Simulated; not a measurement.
The system is YHg.

```
Y Hg
1.0
     0.00000    2.97255    2.97255
     2.97255    0.00000    2.97255
     2.97255    2.97255    0.00000
Y Hg
1 1
Direct
  0.50000 0.50000 0.50000
  0.00000 0.00000 0.00000
```

The cell was built by a generator and needn't be a form met in nature.

```yaml
Program: an electronic-structure code
Task: single point
Functional: PBE
Potentials_or_basis: all-electron LAPW, scalar-relativistic
Cutoff: 208 eV (chosen from the basis error)
Basis_error_allowed: 0.001 eV/atom
k_mesh: 8 × 8 × 8
Occupations: fermi-dirac, width 0.05 eV
Spin: no spin polarisation
```

On this cell: pressure 7.0 GPa; largest force zero by symmetry; band gap on the k mesh none (metal or under the smearing width).

The same run follows on a disturbed copy (atoms moved at random, drawn with an rms of 0.05 Å):

```
CELL_PARAMETERS angstrom
0.00000 2.97255 2.97255
2.97255 0.00000 2.97255
2.97255 2.97255 0.00000
ATOMIC_POSITIONS crystal
Y 0.50465 0.48992 0.50389
Hg 0.99225 0.00239 0.00005
```

Problem. What changes?

Solution. The energy (extrapolated to zero smearing) moves by +3.4 meV/atom; pressure 7.1 GPa; largest force 0.245 eV/Å; band gap on the k mesh none (metal or under the smearing width).

Forces on the atoms (eV/Å):
```
Y    0.114 -0.217  0.001
Hg  -0.114  0.217 -0.001
```

Stress tensor (GPa, compression positive):
```
7.04 0.05 0.00
0.05 7.21 0.00
0.00 0.00 6.98
```

The runs don't all hold the same shells in valence.

Cost: of two timed runs behind this (PBE single point; inputs of 2 atoms), the shorter took 13 s of wall time and the longer 3.3 min, on one thread of Arm Neoverse V1. Launch command: `dft run input.yaml --threads 1 --pin off --max-ram 3072MiB --backend cpu --events-out ev --progress --plain --runs-dir out`. The hosts were shared, so the times are rough. The program was a development build.
